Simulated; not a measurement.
SiSnGe2: clamped-ion elastic tensor

Theory: DFT PBE, scalar-relativistic, plane waves, PAW. Cutoff 420 eV, 12×12×12 k-points (Γ-centred), Fermi-Dirac smearing of 0.15 eV. No spin polarisation.

Relaxed structure:
```
Si Sn Ge
1.0
     2.08640    1.20458    6.85443
    -2.08640    1.20458    6.85443
     0.00000   -2.40916    6.85443
Si Sn Ge
1 1 2
Cartesian
  0.0000 0.0000 0.0073
  0.0000 0.0000 10.2923
  0.0000 0.0000 2.4224
  0.0000 0.0000 12.9821
```

The cell was built by swapping an element in a database structure (itself possibly hypothetical) and relaxing; it need not be the stable form of this composition. In a metal, frequencies and elastic constants depend on the k mesh and the smearing, soft modes and shear constants most.

Question: Give the clamped-ion elastic constants (GPa, Voigt order xx yy zz yz xz xy, on the axes of the cell above).

Answer:
C11 = 127.1, C12 = 25.1, C13 = 12.5, C14 = -18.3, C22 = 127.1, C23 = 12.5, C24 = 18.3, C33 = 146.6, C44 = 41.0, C55 = 41.0, C56 = -18.3, C66 = 51.0 GPa; the others vanish.

Question: And the moduli of a polycrystal (Hill averages)?

Answer: B = 56 GPa, G = 46 GPa, E = 108 GPa, ν = 0.18.

Cost: 1 run of about 15 core-minutes, on Intel Xeon Platinum 8488C (Sapphire Rapids) (shared hosts).